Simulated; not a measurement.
Method: DFT PBE, scalar-relativistic, plane waves, PAW. Cutoff 420 eV, Γ-centred meshes of about 0.25 Å⁻¹ or finer for metals and 0.3 Å⁻¹ for insulators (2π included), Gaussian smearing. Collinear spin where magnetic atoms keep a moment.

All energies are static (0 K, no zero-point motion).

Compare these two cells of ScTiSe₃, each relaxed at this level.

A. (ferromagnetic moments up to 0.6 μB)

```yaml
crystal:
  lattice:
    - [4.69078, 0.00000, 0.00000]
    - [0.00000, 4.69078, 0.00000]
    - [0.00000, 0.00000, 6.22559]
  atoms:
    - { symbol: Sc, position: [0.50000, 0.50000, 0.62575] }
    - { symbol: Ti, position: [0.00000, 0.00000, 0.24231] }
    - { symbol: Se, position: [0.50000, 0.00000, 0.40913] }
    - { symbol: Se, position: [0.00000, 0.50000, 0.40913] }
    - { symbol: Se, position: [0.00000, 0.00000, 0.86176] }
```

B. (ferromagnetic moments up to 0.8 μB)

```yaml
crystal:
  lattice:
    - [3.31476, 1.91378, 3.52908]
    - [-3.31476, 1.91378, 3.52908]
    - [0.00000, -3.82756, 3.52908]
  atoms:
    - { symbol: Sc, position: [0.50000, 0.50000, 0.50000] }
    - { symbol: Ti, position: [0.00000, 0.00000, 0.00000] }
    - { symbol: Se, position: [0.00000, 0.36547, 0.63453] }
    - { symbol: Se, position: [0.36547, 0.63453, 0.00000] }
    - { symbol: Se, position: [0.63453, 0.00000, 0.36547] }
```

Question: Which form is favoured at zero pressure, and by what margin per atom?

Answer: A is lower, by 76 meV/atom. A has space group P4mm (No. 99), 27.4 Å³/atom and no gap on its mesh; B has space group R32 (No. 155), 26.9 Å³/atom and no gap. Counting Se atoms around Sc and Ti (those within 1.25 times the shortest such distance or 1.15 times the sum of covalent radii), A has Sc 4, Ti 5 and B has Sc 6, Ti 3. In A, around Sc lie 4 Se at 2.71 Å; around Ti lie 1 Se at 2.37 Å and 4 Se at 2.57 Å; around Se on a site of symmetry 2mm lie 2 Ti at 2.57 Å and 2 Sc at 2.71 Å; 1 more site not described. In B, around Sc lie 6 Se at 2.75 Å; Ti has 3 Se at 2.42 Å; Se has 1 Ti at 2.42 Å and 2 Sc at 2.75 Å. Both come from trial cells of a structure search.

Another magnetic order may lie lower. Cells relaxed within their symmetry can be saddle points.

Timing: of two of the runs behind this (PBE cell relaxation; inputs of 5 atoms), the shorter took 4.5 min of wall time and the longer 9.8 min, on one thread of Arm Neoverse V2. Launch command: `dft run input.yaml --threads 1 --pin off --max-ram 2560MiB --backend cpu --events-out ev --progress --plain --runs-dir out`. The hosts were shared, so the times are rough. The program was a development build.
